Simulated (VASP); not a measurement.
# AlGaN2: single point with r2SCAN

Crystal: AlGaN2.

```
CELL_PARAMETERS angstrom
3.17250 0.00000 0.00000
-1.58625 2.74746 0.00000
0.00000 0.00000 10.27615
ATOMIC_POSITIONS crystal
Al 0.00000 0.00000 0.24648
Al 0.66667 0.33333 0.00365
Ga 0.66667 0.33333 0.49722
Ga 0.00000 0.00000 0.75407
N 0.66667 0.33333 0.18939
N 0.00000 0.00000 0.43219
N 0.66667 0.33333 0.68982
N 0.00000 0.00000 0.94740
```

The cell was built by a generator and needn't be a form met in nature.

```yaml
Program: VASP 6.6.1
Task: single point
Functional: r2SCAN
Potentials_or_basis: VASP PAW PBE potentials, release 64 (Al, Ga_d, N)
Cutoff: 520 eV
k_mesh: 10 × 10 × 4
Occupations: gaussian, width 0.03 eV
Spin: no spin polarisation
Further_INCAR_settings: ALGO = Normal; EDIFF = 1e-06; NBANDS = 36
```

| Quantity | Value |
| --- | --- |
| Pressure | -5.0 GPa |
| Largest force | 0.036 eV/Å |
| Band gap on the k mesh | 3.06 eV, direct |

Forces on the atoms (eV/Å):
```
Al   0.000  0.000  0.036
Al   0.000  0.000  0.008
Ga   0.000  0.000 -0.002
Ga   0.000  0.000 -0.021
N    0.000  0.000 -0.023
N    0.000  0.000  0.019
N    0.000  0.000  0.010
N    0.000  0.000 -0.027
```

Stress tensor (GPa, compression positive):
```
-4.94  0.00  0.00
 0.00 -4.94  0.00
 0.00  0.00 -5.04
```

Levels at points of the mesh, in eV from the valence-band top:
| k point | band 24 | band 25 | band 26 | band 27 | band 28 | band 29 |
| --- | --- | --- | --- | --- | --- | --- |
| (0.00, 0.00, 0.00) | -0.19 | 0.00 | 0.00 | 3.06 | 5.06 | 5.72 |
| (0.50, 0.00, 0.00) | -1.83 | -1.78 | -0.99 | 5.06 | 5.10 | 5.89 |
| (0.00, 0.00, 0.50) | -0.44 | -0.02 | -0.02 | 3.79 | 4.50 | 5.61 |
| (0.50, 0.00, 0.50) | -1.49 | -1.37 | -1.19 | 4.65 | 5.31 | 5.82 |

It took 2.2 min on 8 MPI ranks on Intel(R) Xeon(R) Platinum 8488C (Sapphire Rapids), with other jobs on the host, peak memory 0.35 GiB a rank.

Caveat: the PAW data sets were made with another functional, which shifts forces and pressure a little. r2SCAN opens gaps a little over a GGA but as a rule still falls short of measured ones.
